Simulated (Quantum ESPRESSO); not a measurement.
# Si3S (P31m) in Quantum ESPRESSO: band structure with PBEsol

Aim: the band structure of Si3S with PBEsol.

All numbers are computed with Quantum ESPRESSO 7.5; they aren't measurements. Logs are shortened: lines on timing, memory, paths and dates and some standing lists are left out, and cuts for length are marked.

**1. The crystal as given**

It takes space group P31m (No. 157, trigonal). Conventional cell: a = 3.782 Å, b = 3.782 Å, c = 6.195 Å, α = 90.00°, β = 90.00°, γ = 120.00°. Si (site symmetry m) is surrounded by 1 S at 1.92 Å and 2 Si at 2.09 Å. S (site symmetry 3m) is surrounded by 3 Si at 1.92 Å.

The cell was built by a generator and needn't be a form met in nature.

**2. Band structure, PBEsol**

The input, pw.in:

```
&CONTROL
  calculation = 'scf'
  prefix = 'pwscf'
  outdir = './tmp'
  pseudo_dir = './pseudo'
  tprnfor = .true.
  tstress = .true.
  disk_io = 'low'
/
&SYSTEM
  ibrav = 0
  A = 3.78170315
  nat = 4
  ntyp = 2
  ecutwfc = 52
  nbnd = 15
  input_dft = 'pbesol'
  occupations = 'smearing'
  smearing = 'gaussian'
  degauss = 0.00734986
/
&ELECTRONS
  conv_thr = 8d-10
  electron_maxstep = 120
  mixing_beta = 0.5
  diagonalization = 'cg'
/
ATOMIC_SPECIES
Si    28.0850 Si.upf
S     32.0600 S.upf
CELL_PARAMETERS alat
   1.0000000000    0.0000000000    0.0000000000
  -0.5000000013    0.8660254045    0.0000000000
   0.0000000000    0.0000000000    1.6380375810
ATOMIC_POSITIONS alat
Si     0.3186794300    0.0000000000    1.0439473460
Si    -0.1593397154    0.2759844823    1.0439473460
Si     0.3406602841    0.5900409222    1.0439473460
S      0.0000000000    0.0000000000    1.4387217906
K_POINTS automatic
8 8 5 0 0 0
```

The input, pp_density.in:

```
&INPUTPP
  prefix = 'pwscf'
  outdir = './tmp'
  filplot = 'density.dat'
  plot_num = 0
/
&PLOT
  nfile = 1
  filepp(1) = 'density.dat'
  iflag = 3
  output_format = 6
  fileout = 'density.cube'
/
```

The input, pp_potential.in:

```
&INPUTPP
  prefix = 'pwscf'
  outdir = './tmp'
  filplot = 'potential.dat'
  plot_num = 11
/
&PLOT
  nfile = 1
  filepp(1) = 'potential.dat'
  iflag = 3
  output_format = 6
  fileout = 'potential.cube'
/
```

The input, pp_elf.in:

```
&INPUTPP
  prefix = 'pwscf'
  outdir = './tmp'
  filplot = 'elf.dat'
  plot_num = 8
/
&PLOT
  nfile = 1
  filepp(1) = 'elf.dat'
  iflag = 3
  output_format = 6
  fileout = 'elf.cube'
/
```

The input, bands.in:

```
&CONTROL
  calculation = 'bands'
  prefix = 'pwscf'
  outdir = './tmp'
  pseudo_dir = './pseudo'
  disk_io = 'low'
  verbosity = 'high'
/
&SYSTEM
  ibrav = 0
  A = 3.78170315
  nat = 4
  ntyp = 2
  ecutwfc = 52
  nbnd = 15
  input_dft = 'pbesol'
  occupations = 'smearing'
  smearing = 'gaussian'
  degauss = 0.00734986
/
&ELECTRONS
  conv_thr = 1d-08
  electron_maxstep = 120
  mixing_beta = 0.5
  diagonalization = 'cg'
  diago_full_acc = .true.
/
ATOMIC_SPECIES
Si    28.0850 Si.upf
S     32.0600 S.upf
CELL_PARAMETERS alat
   1.0000000000    0.0000000000    0.0000000000
  -0.5000000013    0.8660254045    0.0000000000
   0.0000000000    0.0000000000    1.6380375810
ATOMIC_POSITIONS alat
Si     0.3186794300    0.0000000000    1.0439473460
Si    -0.1593397154    0.2759844823    1.0439473460
Si     0.3406602841    0.5900409222    1.0439473460
S      0.0000000000    0.0000000000    1.4387217906
K_POINTS crystal
60
 0.0000000000  0.0000000000  0.0000000000 1
 0.0625000000  0.0000000000  0.0000000000 1
 0.1250000000  0.0000000000  0.0000000000 1
 0.1875000000  0.0000000000  0.0000000000 1
 0.2500000000  0.0000000000  0.0000000000 1
 0.3125000000  0.0000000000  0.0000000000 1
 0.3750000000  0.0000000000  0.0000000000 1
 0.4375000000  0.0000000000  0.0000000000 1
 0.5000000000  0.0000000000  0.0000000000 1
 0.4583333333  0.0833333333  0.0000000000 1
 0.4166666667  0.1666666667  0.0000000000 1
 0.3750000000  0.2500000000  0.0000000000 1
 0.3333333333  0.3333333333  0.0000000000 1
 0.2962962963  0.2962962963  0.0000000000 1
 0.2592592593  0.2592592593  0.0000000000 1
 0.2222222222  0.2222222222  0.0000000000 1
 0.1851851852  0.1851851852  0.0000000000 1
 0.1481481481  0.1481481481  0.0000000000 1
 0.1111111111  0.1111111111  0.0000000000 1
 0.0740740741  0.0740740741  0.0000000000 1
 0.0370370370  0.0370370370  0.0000000000 1
 0.0000000000  0.0000000000  0.0000000000 1
 0.0000000000  0.0000000000  0.1250000000 1
 0.0000000000  0.0000000000  0.2500000000 1
 0.0000000000  0.0000000000  0.3750000000 1
 0.0000000000  0.0000000000  0.5000000000 1
 0.0625000000  0.0000000000  0.5000000000 1
 0.1250000000  0.0000000000  0.5000000000 1
 0.1875000000  0.0000000000  0.5000000000 1
 0.2500000000  0.0000000000  0.5000000000 1
 0.3125000000  0.0000000000  0.5000000000 1
 0.3750000000  0.0000000000  0.5000000000 1
 0.4375000000  0.0000000000  0.5000000000 1
 0.5000000000  0.0000000000  0.5000000000 1
 0.4666666667  0.0666666667  0.5000000000 1
 0.4333333333  0.1333333333  0.5000000000 1
 0.4000000000  0.2000000000  0.5000000000 1
 0.3666666667  0.2666666667  0.5000000000 1
 0.3333333333  0.3333333333  0.5000000000 1
 0.3000000000  0.3000000000  0.5000000000 1
 0.2666666667  0.2666666667  0.5000000000 1
 0.2333333333  0.2333333333  0.5000000000 1
 0.2000000000  0.2000000000  0.5000000000 1
 0.1666666667  0.1666666667  0.5000000000 1
 0.1333333333  0.1333333333  0.5000000000 1
 0.1000000000  0.1000000000  0.5000000000 1
 0.0666666667  0.0666666667  0.5000000000 1
 0.0333333333  0.0333333333  0.5000000000 1
 0.0000000000  0.0000000000  0.5000000000 1
 0.5000000000  0.0000000000  0.5000000000 1
 0.5000000000  0.0000000000  0.4000000000 1
 0.5000000000  0.0000000000  0.3000000000 1
 0.5000000000  0.0000000000  0.2000000000 1
 0.5000000000  0.0000000000  0.1000000000 1
 0.5000000000  0.0000000000  0.0000000000 1
 0.3333333333  0.3333333333  0.0000000000 1
 0.3333333333  0.3333333333  0.1250000000 1
 0.3333333333  0.3333333333  0.2500000000 1
 0.3333333333  0.3333333333  0.3750000000 1
 0.3333333333  0.3333333333  0.5000000000 1
```

Potentials or basis: PseudoDojo 0.4.1 SR PBE standard.

On the command line:

```sh
OMP_NUM_THREADS=1 pw.x -in pw.in > pw.out
OMP_NUM_THREADS=1 pp.x -in pp_density.in > pp_density.out
OMP_NUM_THREADS=1 pp.x -in pp_potential.in > pp_potential.out
OMP_NUM_THREADS=1 pp.x -in pp_elf.in > pp_elf.out
OMP_NUM_THREADS=1 pw.x -in bands.in > bands.out
```

pw.out:

```text
This program is part of the open-source Quantum ESPRESSO suite
     for quantum simulation of materials; please cite
         "P. Giannozzi et al., J. Phys.:Condens. Matter 21 395502 (2009);
         "P. Giannozzi et al., J. Phys.:Condens. Matter 29 465901 (2017);
         "P. Giannozzi et al., J. Chem. Phys. 152 154105 (2020);
     in publications or presentations arising from this work. More details at

     IMPORTANT: XC functional enforced from input :
     Exchange-correlation= PBESOL
                           (   1   4  10   8   0   0   0)
     Any further DFT definition will be discarded
     Please, verify this is what you really want

     Message from routine setup:
     using ibrav=0 with symmetry is DISCOURAGED, use correct ibrav instead

     G-vector sticks info
     --------------------
     sticks:   dense  smooth     PW     G-vecs:    dense   smooth      PW
     Sum         745     745    211                26225    26225    4163

     Using Slab Decomposition

     bravais-lattice index     =            0
     lattice parameter (alat)  =       7.1464  a.u.
     unit-cell volume          =     517.7420 (a.u.)^3
     number of atoms/cell      =            4
     number of atomic types    =            2
     number of electrons       =        18.00
     number of Kohn-Sham states=           15
     kinetic-energy cutoff     =      52.0000  Ry
     charge density cutoff     =     208.0000  Ry
     scf convergence threshold =      8.0E-10
     mixing beta               =       0.5000
     number of iterations used =            8  plain     mixing
     Exchange-correlation= PBESOL
                           (   1   4  10   8   0   0   0)

     celldm(1)=   7.146383  celldm(2)=   0.000000  celldm(3)=   0.000000
     celldm(4)=   0.000000  celldm(5)=   0.000000  celldm(6)=   0.000000

     crystal axes: (cart. coord. in units of alat)
               a(1) = (   1.000000   0.000000   0.000000 )
               a(2) = (  -0.500000   0.866025   0.000000 )
               a(3) = (   0.000000   0.000000   1.638038 )

     reciprocal axes: (cart. coord. in units 2 pi/alat)
               b(1) = (  1.000000  0.577350 -0.000000 )
               b(2) = (  0.000000  1.154701  0.000000 )
               b(3) = (  0.000000 -0.000000  0.610487 )

     PseudoPot. # 1 for Si read from file:
     Si.upf
     Pseudo is Norm-conserving + core correction, Zval =  4.0
     Generated using ONCVPSP code by D. R. Hamann
     Using radial grid of 1510 points,  6 beta functions with:
                l(1) =   0
                l(2) =   0
                l(3) =   1
                l(4) =   1
                l(5) =   2
                l(6) =   2

     PseudoPot. # 2 for S  read from file:
     S.upf
     Pseudo is Norm-conserving + core correction, Zval =  6.0
     Generated using ONCVPSP code by D. R. Hamann
     Using radial grid of 1146 points,  6 beta functions with:
                l(1) =   0
                l(2) =   0
                l(3) =   1
                l(4) =   1
                l(5) =   2
                l(6) =   2

     atomic species   valence    mass     pseudopotential
     Si                4.00    28.08500     Si( 1.00)
     S                 6.00    32.06000     S ( 1.00)

      6 Sym. Ops. (no inversion) found

   Cartesian axes

     site n.     atom                  positions (alat units)
         1        Si     tau(   1) = (   0.3186794   0.0000000   1.0439473  )
         2        Si     tau(   2) = (  -0.1593397   0.2759845   1.0439473  )
         3        Si     tau(   3) = (   0.3406603   0.5900409   1.0439473  )
         4        S      tau(   4) = (   0.0000000   0.0000000   1.4387218  )

     number of k points=    40  Gaussian smearing, width (Ry)=  0.0073
                       cart. coord. in units 2pi/alat
        k(    1) = (   0.0000000   0.0000000   0.0000000), wk =   0.0062500
        k(    2) = (   0.0000000   0.0000000   0.1220973), wk =   0.0125000
        k(    3) = (   0.0000000   0.0000000   0.2441946), wk =   0.0125000
        k(    4) = (   0.0000000   0.1443376   0.0000000), wk =   0.0375000
        k(    5) = (   0.0000000   0.1443376   0.1220973), wk =   0.0750000
        k(    6) = (   0.0000000   0.1443376   0.2441946), wk =   0.0750000
[... 32 lines left out ...]
        k(   39) = (  -0.2500000  -0.5773503   0.1220973), wk =   0.0375000
        k(   40) = (  -0.2500000  -0.5773503   0.2441946), wk =   0.0375000

     Dense  grid:    26225 G-vectors     FFT dimensions: (  36,  36,  54)

     Initial potential from superposition of free atoms

     starting charge      17.9981, renormalised to      18.0000
     Starting wfcs are   16 randomized atomic wfcs

     Self-consistent Calculation

     iteration #  1     ecut=    52.00 Ry     beta= 0.50
     CG style diagonalization
     ethr =  1.00E-02,  avg # of iterations =  5.1

     total energy              =     -46.54967386 Ry
     estimated scf accuracy    <       0.63749687 Ry

     iteration #  2     ecut=    52.00 Ry     beta= 0.50
     CG style diagonalization
     ethr =  3.54E-03,  avg # of iterations =  3.6

     total energy              =     -46.71288481 Ry
     estimated scf accuracy    <       0.09517626 Ry

     iteration #  3     ecut=    52.00 Ry     beta= 0.50
     CG style diagonalization
     ethr =  5.29E-04,  avg # of iterations =  3.8
[... 43 lines left out ...]
     total energy              =     -46.73667290 Ry
     estimated scf accuracy    <       0.00000001 Ry

     iteration # 10     ecut=    52.00 Ry     beta= 0.50
     CG style diagonalization
     ethr =  6.05E-11,  avg # of iterations =  3.6

     total energy              =     -46.73667290 Ry
     estimated scf accuracy    <          2.1E-09 Ry

     iteration # 11     ecut=    52.00 Ry     beta= 0.50
     CG style diagonalization
     ethr =  1.19E-11,  avg # of iterations =  3.2

     End of self-consistent calculation

          k = 0.0000 0.0000 0.0000 (  3297 PWs)   bands (ev):

   -12.8269  -5.5828  -0.9857  -0.5352  -0.5352   1.7772   3.3456   3.6898
     3.6898   8.5656   8.8308   8.8308   9.7752  11.8224  11.8224

          k = 0.0000 0.0000 0.1221 (  3291 PWs)   bands (ev):

   -12.8258  -5.6013  -0.9677  -0.5344  -0.5344   1.8803   3.3461   3.6893
     3.6893   8.0022   8.8129   8.8130   9.9357  11.7950  11.7950

          k = 0.0000 0.0000 0.2442 (  3261 PWs)   bands (ev):

   -12.8240  -5.6308  -0.9402  -0.5332  -0.5332   2.0654   3.3470   3.6885
     3.6885   7.3247   8.7848   8.7848   9.9796  11.7513  11.7513

          k = 0.0000 0.1443 0.0000 (  3270 PWs)   bands (ev):

   -12.7089  -5.5429  -2.0459  -0.8054   0.0305   1.8466   2.4142   3.7741
     5.2594   7.7924   9.0415   9.1921  10.2685  11.3160  12.1138
[... 28 lines left out ...]
   -12.0184  -5.9299  -3.5379  -1.7595  -0.3257   0.6486   2.6893   4.8657
     7.0792   8.1046   8.6399  10.4806  11.8830  12.1861  12.7151

          k = 0.0000 0.4330 0.1221 (  3276 PWs)   bands (ev):

   -12.0176  -5.9300  -3.5553  -1.7585  -0.3179   0.6393   2.7662   4.8580
     7.0942   8.1946   8.5855  10.3406  11.2788  12.2977  13.0934

          k = 0.0000 0.4330 0.2442 (  3296 PWs)   bands (ev):

   -12.0164  -5.9303  -3.5827  -1.7569  -0.3062   0.6230   2.9004   4.8474
     7.1018   8.3012   8.5578  10.0125  10.8808  12.4784  13.2721

          k = 0.0000-0.5774 0.0000 (  3282 PWs)   bands (ev):

   -11.8376  -6.1977  -3.5428  -1.8953  -0.4700   0.4172   2.6412   4.9221
     7.3215   8.1427   9.9480  10.6982  11.2563  12.2144  12.4576

          k = 0.0000-0.5774 0.1221 (  3286 PWs)   bands (ev):

   -11.8370  -6.1959  -3.5597  -1.8946  -0.4643   0.3927   2.7214   4.9104
     7.4930   8.0733   9.9587  10.6100  10.9878  12.2046  12.3532

          k = 0.0000-0.5774 0.2442 (  3286 PWs)   bands (ev):

   -11.8359  -6.1929  -3.5867  -1.8933  -0.4554   0.3538   2.8571   4.8929
     7.8087   7.9544   9.9880  10.2958  10.8195  11.7147  12.6028

          k = 0.1250 0.2165 0.0000 (  3270 PWs)   bands (ev):

   -12.4913  -5.5251  -2.7768  -1.6368   0.3530   1.5448   2.7865   3.7056
     6.0318   7.8735   9.1286   9.4050  11.0731  11.0988  12.2302

          k = 0.1250 0.2165 0.1221 (  3281 PWs)   bands (ev):

   -12.4903  -5.5365  -2.7871  -1.6358   0.4014   1.5453   2.8348   3.7208
     6.0180   7.7194   9.1027   9.2494  10.9844  11.0769  12.0365

          k = 0.1250 0.2165 0.2442 (  3269 PWs)   bands (ev):

   -12.4887  -5.5548  -2.8024  -1.6336   0.4706   1.5432   2.9640   3.7105
     5.9994   7.4458   8.9900   9.0731  11.0719  11.1037  11.7774
[... 98 lines left out ...]
   -11.8521  -5.7219  -3.9669  -3.1460   0.6128   1.2945   2.7287   5.1542
     5.9816   8.3158   9.6612  10.2764  11.1270  12.3031  12.4046

          k =-0.2500-0.5774 0.1221 (  3281 PWs)   bands (ev):

   -11.7235  -5.6236  -4.5963  -3.0087   0.7269   1.0680   2.5680   5.4716
     7.0912   7.7775   8.9729   9.3790  11.6887  12.1679  13.3493

          k =-0.2500-0.5774 0.2442 (  3278 PWs)   bands (ev):

   -11.7225  -5.6208  -4.5945  -3.0371   0.6940   1.0573   2.6889   5.4578
     7.1220   7.7527   9.3173   9.6307  11.0047  12.3893  12.7645

     the Fermi energy is     7.4319 ev

!    total energy              =     -46.73667290 Ry
     estimated scf accuracy    <          9.2E-11 Ry
     smearing contrib. (-TS)   =      -0.00052156 Ry
     internal energy E=F+TS    =     -46.73615134 Ry

     The total energy is F=E-TS. E is the sum of the following terms:
     one-electron contribution =     -27.93622092 Ry
     hartree contribution      =      22.00721356 Ry
     xc contribution           =     -16.73508612 Ry
     ewald contribution        =     -24.07205787 Ry

     convergence has been achieved in  11 iterations

     Forces acting on atoms (cartesian axes, Ry/au):

     atom    1 type  1   force =     0.28548820    0.00000000   -0.18603914
     atom    2 type  1   force =    -0.14274410    0.24724004   -0.18603914
     atom    3 type  1   force =    -0.14274410   -0.24724004   -0.18603914
     atom    4 type  2   force =     0.00000000    0.00000000    0.55811741

     Total force =     0.812304     Total SCF correction =     0.000015

     Computing stress (Cartesian axis) and pressure

          total   stress  (Ry/bohr**3)                   (kbar)     P=      597.33
   0.00459982   0.00000000   0.00000000          676.66        0.00        0.00
   0.00000000   0.00459982  -0.00000000            0.00      676.66       -0.00
   0.00000000  -0.00000000   0.00298216            0.00       -0.00      438.69

=------------------------------------------------------------------------------=
   JOB DONE.
=------------------------------------------------------------------------------=
```

It took 43 s on 1 thread of AMD EPYC 9R45 (Zen 5), shared host; peak memory 0.09 GiB.

What came out:

| Property | Result |
| --- | --- |
| Free energy | -635.8848 eV |
| Pressure | 59.7 GPa |
| Largest force | 14.350 eV/Å |
| Band gap on the k mesh | none (metal or under the smearing width) |

Forces in eV/Å, atoms in the order of the input:
```
Si   7.340  0.000 -4.783
Si  -3.670  6.357 -4.783
Si  -3.670 -6.357 -4.783
S    0.000  0.000 14.350
```

Stress tensor (GPa, compression positive):
```
67.67  0.00  0.00
 0.00 67.67  0.00
 0.00  0.00 43.87
```

Levels at the corners of the path, in eV from the Fermi level:
| point | band 5 | band 6 | band 7 | band 8 | band 9 | band 10 | band 11 | band 12 | band 13 | band 14 |
| --- | --- | --- | --- | --- | --- | --- | --- | --- | --- | --- |
| Γ | -7.97 | -5.65 | -4.09 | -3.74 | -3.74 | 1.13 | 1.40 | 1.40 | 2.34 | 4.39 |
| M | -7.90 | -7.01 | -4.79 | -2.51 | -0.11 | 0.71 | 2.52 | 3.27 | 3.82 | 4.78 |
| K | -6.47 | -6.47 | -5.00 | -0.80 | -0.80 | -0.50 | 1.48 | 1.48 | 5.10 | 5.59 |
| Γ | -7.97 | -5.65 | -4.09 | -3.74 | -3.74 | 1.13 | 1.40 | 1.40 | 2.34 | 4.39 |
| A | -7.96 | -5.33 | -4.08 | -3.74 | -3.74 | -0.21 | 1.35 | 1.35 | 2.55 | 4.31 |
| L | -7.89 | -7.08 | -4.55 | -2.54 | 0.44 | 0.50 | 2.56 | 2.80 | 3.38 | 4.19 |
| H | -6.52 | -6.52 | -4.77 | -0.83 | -0.83 | -0.48 | 2.08 | 2.08 | 3.55 | 5.52 |
| A | -7.96 | -5.33 | -4.08 | -3.74 | -3.74 | -0.21 | 1.35 | 1.35 | 2.55 | 4.31 |
| L | -7.89 | -7.08 | -4.55 | -2.54 | 0.44 | 0.50 | 2.56 | 2.80 | 3.38 | 4.19 |
| M | -7.90 | -7.01 | -4.79 | -2.51 | -0.11 | 0.71 | 2.52 | 3.27 | 3.82 | 4.78 |
| K | -6.47 | -6.47 | -5.00 | -0.80 | -0.80 | -0.50 | 1.48 | 1.48 | 5.10 | 5.59 |
| H | -6.52 | -6.52 | -4.77 | -0.83 | -0.83 | -0.48 | 2.08 | 2.08 | 3.55 | 5.52 |

Caveat: the potentials were made for another functional, which shifts forces and pressure; the pressure on the cell as given is tens of GPa; this functional lacks dispersion, which binds the layers, so the pressure and a relaxed spacing across them are unreliable.
